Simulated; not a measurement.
SrTe, CsCl type, relaxed with r2SCAN: 6 runs in a plane-wave code, each a construction of maximally localised Wannier functions. It is cubic, Pm-3m (No. 221); conventional cell a = 4.079 Å, 33.93 Å³ an atom. Around Sr lie 8 Te at 3.53 Å; around Te lie 8 Sr at 3.53 Å. Values at 0 K without nuclear motion; spin polarisation is off, and the phase may be a hypothetical one.

```yaml
crystal:
  lattice:
    - [4.07897, 0.00000, 0.00000]
    - [0.00000, 4.07897, 0.00000]
    - [0.00000, 0.00000, 4.07897]
  atoms:
    - { symbol: Sr, position: [0.00000, 0.00000, 0.00000] }
    - { symbol: Te, position: [0.50000, 0.50000, 0.50000] }
```

Windows count from the top of the filled bands; a dash means that no such window was set (without an outer window there is no disentanglement). Rows marked drawn have settings drawn at random (some not listed).

```tsv
functional	SCF mesh	trial orbitals	functions	mesh	window (eV)	frozen (eV)	settings	Ω total (Å²)	Ω invariant (Å²)	largest spread (Å²)	least projectability	interpolation miss of the model's filled bands (eV, to the nearest computed level)
PBE	6×6×6	Te s, Te p	4	4×4×4	–	–	chosen	9.51	7.94	2.40	0.91	0.183
PBE	6×6×6	Te p	3	4×4×4	–	–	chosen	9.28	9.26	3.09	0.87	0.181
r2SCAN	6×6×6	Te s, Te p	4	4×4×4	–	–	chosen	9.16	7.59	2.31	0.92	0.153
HSE06	4×4×4	Te s, Te p	4	4×4×4	–	–	chosen	9.20	7.62	2.32	0.92	–
PBE	6×6×6	Te s, Te p (loose tolerance)	4	4×4×4	–	–	drawn	9.51	7.94	2.40	0.91	0.182
```

Task: Estimate from these rows what the further settings give.

| functional | SCF mesh | trial orbitals | functions | mesh | window (eV) | frozen (eV) | settings |
| --- | --- | --- | --- | --- | --- | --- | --- |
| PBE | 6×6×6 | Te s, Te p | 4 | 6×6×6 | – | – | chosen |

Result:

| functional | SCF mesh | trial orbitals | functions | mesh | window (eV) | frozen (eV) | settings | Ω total (Å²) | Ω invariant (Å²) | largest spread (Å²) | least projectability | interpolation miss of the model's filled bands (eV, to the nearest computed level) |
| --- | --- | --- | --- | --- | --- | --- | --- | --- | --- | --- | --- | --- |
| PBE | 6×6×6 | Te s, Te p | 4 | 6×6×6 | – | – | chosen | 10.38 | 8.78 | 2.61 | 0.90 | 0.083 |

For Te s, Te p with PBE the spread goes 9.51 Å² (4×4×4), 10.38 Å² (6×6×6).

Spin-orbit coupling is left out, which matters wherever the heavy atoms make up the band edges.

Run times: 6 timed runs behind this (inputs of 2 atoms) took 1.4 to 34 s of wall time each (median 1.7 s), on 4 threads of Arm Neoverse V1. Launch command: `dft run input.yaml --threads 4 --pin off --max-ram 3686MiB --backend cpu --events-out ev --progress --plain --runs-dir out`. The hosts were shared, and the program was a development build.
